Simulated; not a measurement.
## ZrNi (CrB-type structure)

The computed numbers are results of PBE, scalar-relativistic (collinear spin) in a plane-wave PAW code at 420 eV, Γ-centred 10×10×10 mesh, 0.05 eV Gaussian smearing. The datasets are the program's generated set soft_2.

```
Zr Ni
1.0
     1.64657   -5.00826    0.00000
     1.64657    5.00826    0.00000
     0.00000    0.00000    4.07434
Zr Ni
2 2
Direct
  0.86127 0.13873 0.25000
  0.13873 0.86127 0.75000
  0.58328 0.41672 0.25000
  0.41672 0.58328 0.75000
```

The start was a prototype's sites filled with these elements; the Crystallography Open Database holds the compound in this structure.

Magnetic state: non-magnetic, site spin moments none.

The run above is the reference. The same cell was run again with other input settings; several of them aren't fit for production, so the rows show the settings' effect and aren't properties of the material.

| keys changed | outcome | ΔE (meV/atom) | P (GPa) | gap on the mesh (eV) | cell moment (μB) | largest force component (eV/Å) | SCF iterations | rough core-seconds | new warnings |
| --- | --- | --- | --- | --- | --- | --- | --- | --- | --- |
| none (reference) | converged | 0.0 | 0.0 | metal | 0.00 | 0.002 | – | – | – |
| hamiltonian.dispersion: "d3bj"; accuracy: "high"; scf.convergence.dr2_threshold: 1e-11 | converged | – | -4.8 | metal | 0.00 | 0.023 | 15 | 90 | – |
| hamiltonian.xc: "pbe" → "rpbe"; scf.mixing.preconditioner: "resta" | converged | – | 3.2 | metal | 0.00 | 0.060 | 13 | 100 | – |
| scf.n_extra_bands: 8 | converged | 0.0 | 0.0 | metal | 0.00 | 0.002 | 12 | 80 | – |

ΔE is the energy with the smearing extrapolated to zero. It is left out where the change alters the Hamiltonian or the spin treatment. The varied runs start from atomic densities (corrected by the program's trained start where that serves), with the default search for lower states unless a row changes it.

Task: What happens with these changes: hamiltonian.pseudopotentials: {"kind": "nc", "accuracy": "standard"}?

Result: outcome converged, P (GPa) -13.0, gap on the mesh (eV) metal, cell moment (μB) 0.00, largest force component (eV/Å) 2.270, SCF iterations 14, rough core-seconds 90, new warnings cutoff below recommended.

Other pseudopotential files need their own cutoff; where it is too low, pressure and moments show the cutoff and not the files.

The pair part of a dispersion correction pulls inward (a three-body part mostly pushes out), and in metals and ionic crystals with large ions it often overbinds.

1 further run (cut off, refused for memory, with changed atoms or starts, or in doubt) is left out.

Hardware for the timed runs behind this: 2 threads of Intel Xeon Platinum 8175M (Skylake/Cascade Lake). The hosts were shared with other jobs. The program was a development build.
